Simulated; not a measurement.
**Is this Cd₃TeSe₂ stable against decomposition?**

The calculation used an electronic-structure code, DFT PBE, scalar-relativistic, plane waves, PAW. All cells share a 420 eV cutoff and Γ-centred k meshes spaced at most about 0.3 Å⁻¹ (2π included). No spin polarisation.

Formation energies are uncorrected and refer to the elements' standard structures at the same level.

All energies are static (0 K, no zero-point motion). Spin–orbit coupling, which can matter for Te, is left out. The reference forms of Se and Te are held partly by dispersion forces, which this level lacks.

The competitors are the elements and 8 reference phases of this chemical system (from databases or known types: Cd2TeSe, Cd4Te3Se, Cd4TeSe3, CdSe, CdSe2, CdTe, TeSe, TeSe2), relaxed at the same level; other known phases may be missing.

The candidate was reached from: Te and Se ordered on wurtzite sites.

```
Cd Te Se
1.0
     4.48152    0.00000    0.00000
    -2.24076    3.88111    0.00000
     0.00000    0.00000   21.97859
Cd Te Se
6 2 4
Cartesian
  0.0000 2.5874 0.1543
  0.0000 2.5874 7.1774
  0.0000 2.5874 14.6487
  2.2408 1.2937 3.6594
  2.2408 1.2937 11.1436
  2.2408 1.2937 18.1667
  0.0000 2.5874 10.0439
  2.2408 1.2937 21.0332
  0.0000 2.5874 2.8352
  0.0000 2.5874 17.3397
  2.2408 1.2937 6.3504
  2.2408 1.2937 13.8245
```

The lowest competing mixture at this composition:

```tsv
phase	space group	source	share of atoms	ΔE_f (eV/atom)
CdSe	F-43m (No. 216)	Materials Project	0.6667	-0.633
CdTe	F-43m (No. 216)	COD	0.3333	-0.464
```

Q: What are the hull's energy here, the candidate's formation energy and its margin?

A: The hull lies at -0.577 eV/atom, the weighted sum of the last column. The candidate has -0.560 eV/atom, which is 17 meV/atom above it. The candidate matches no cell in the subsets of the Crystallography Open Database and the Materials Project at hand. That margin is within the range where metastable phases are often made. Whether it is a true minimum wasn't tested by phonons.
